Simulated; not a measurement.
Level: r2SCAN, no spin polarisation; 500 eV; 5×5×4 Γ-centred mesh; fermi-dirac occupations (width 0.1 eV); the program, fixed geometry.

Computed maps in the lattice plane spanned by b (left to right, 5.58 Å, 17 points from zero) and c (bottom to top, 7.74 Å, 23 points from zero), 88° apart, at height 0.759 along a. The fields are smooth PAW ones with compensation charges, not the true ones near nuclei.

Valence density. Digits on a logarithmic scale: 0 up to 0.03 e/Å³, each further digit a factor of 1.6, 9 from 1.3 e/Å³ up:
```
11346766543211222
12234443211111111
33333321101223322
45654321112345544
56897531124567765
57998532235788876
66786421235788887
55543211135788887
54443210135678876
45665310023566665
57997520012344444
69999631000122224
69999741000001124
68998631000012223
46776421000134444
44544321112356665
54332223333568887
64323345665678888
75335678887787368
75457899998778888
64468999998767887
43479999987556666
22368998765433443
```

ELF. Ten even steps from '0' (0.01) to '9' (0.92):
```
00168876542000010
00014543100000000
11000000000133321
11100000003788874
11343210026899996
21675310037899998
31331000026764799
51000000024663698
21111000013677887
13788510002467873
38999730001245520
78779840000011101
78448840000000002
58778720000001000
15776400000157730
11232000000489985
41000001332489997
62000246775577447
73014677699672006
82057896169875368
71188788039868999
50398679668647999
10389888766323675
```

Problem. The cell is CrC₂S₂N₂. Which atoms lie within 0.2 Å of this plane, and where (fractions of b and c)?

Solution. C at (0.48, 0.10), N at (0.16, 0.45), S at (0.85, 0.17). The whole cell:
```xyz
14
Lattice="4.6249 3.1196 0.0000 4.6249 -3.1196 0.0000 0.3280 0.0000 -7.7303" Properties=species:S:1:pos:R:3 pbc="T T T"
C     3.6499    0.8691   -3.0705
C     5.7640    0.8691   -0.7947
C     5.9280   -0.8691   -4.6598
C     3.8139   -0.8691   -6.9356
N     4.2305    1.7401   -3.4562
N     5.1834    1.7401   -0.4089
N     5.3474   -1.7401   -4.2741
N     4.3945   -1.7401   -7.3214
S     2.0060   -0.3332   -2.5208
S     7.4079   -0.3332   -1.3443
S     7.5719    0.3332   -5.2094
S     2.1700    0.3332   -6.3860
Cr    4.7069   -2.4658   -1.9326
Cr    4.8710    2.4658   -5.7977
```

Origin: a known structure type with other elements, at an estimated volume, so it need not be a known compound. Caveats: no spin polarisation, so a magnetic state may lie lower; atoms or cell far from equilibrium.

The run behind this (14 atoms in its input) needed 6.4 min on one thread (processor not recorded). The program was a development build.
